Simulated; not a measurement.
**BeZnSe₂: computed properties**

Level of theory: DFT PBE, scalar-relativistic, plane waves, PAW.

Plane waves to 420 eV, a k mesh through Γ of 8×8×2 on the computed 8-atom cell and Gaussian smearing (0.02 eV); no spin polarisation.

The structure is relaxed at this level of theory with its symmetry kept, and needn't be the ground state of this composition.

```cif
data_structure
_symmetry_space_group_name_H-M 'P 1'
_symmetry_Int_Tables_number 1
_cell_length_a 3.7210
_cell_length_b 3.7210
_cell_length_c 15.0307
_cell_angle_alpha 90.000
_cell_angle_beta 90.000
_cell_angle_gamma 90.000
_cell_volume 208.11
loop_
_atom_site_label
_atom_site_type_symbol
_atom_site_fract_x
_atom_site_fract_y
_atom_site_fract_z
_atom_site_occupancy
Be1 Be 0.00000 0.50000 0.55364 1
Be2 Be 0.50000 0.00000 0.44636 1
Zn1 Zn 0.00000 0.00000 0.00000 1
Zn2 Zn 0.50000 0.50000 0.00000 1
Se1 Se 0.00000 0.50000 0.10937 1
Se2 Se 0.50000 0.00000 0.89063 1
Se3 Se 0.00000 0.50000 0.41016 1
Se4 Se 0.50000 0.00000 0.58984 1
```

```json
{
 "Space group": "P4/nmm (No. 129)",
 "Volume per atom": "175.5 bohr³",
 "Formation energy from the elements' standard states (uncorrected)": "-0.286 eV/atom",
 "Kohn–Sham band gap": "0.94 eV",
 "Orbital (Löwdin) character of the top 1 eV of the valence band": "Se 4p 92 %, unprojected 4 %",
 "Bader charge by site (e)": "Be (2 in the cell) 1.49, Zn (2 in the cell) 0.62, Se (2 in the cell) -0.62, Se (2 in the cell) -1.49"
}
```

The cell holds layers, chains or molecules and no dispersion correction was added, so their binding is poorly described.

Another cell of BeZnSe2 relaxed alike, in P-4m2, lies 0.44 eV/atom lower, so this cell isn't the stable form at this level.

The cell was found from a structure generator's guess, not taken from experiment. Kohn–Sham gaps at this level usually fall short of measured ones.

Wall times, where recorded: PBE cell relaxation (2 runs, 4 to 8 atoms), 55 s to 2.4 min each; PBE single point (8 atoms), 2.6 min. They ran on one thread of AMD EPYC 7R43 (Zen 3) or Intel Xeon Platinum 8488C (Sapphire Rapids). Launch command: `dft run input.yaml --threads 1 --pin off --max-ram 2560MiB --backend cpu --events-out ev --progress --plain --runs-dir out`. Each time covers all that its run computed. The hosts were shared, and the program was a development build.
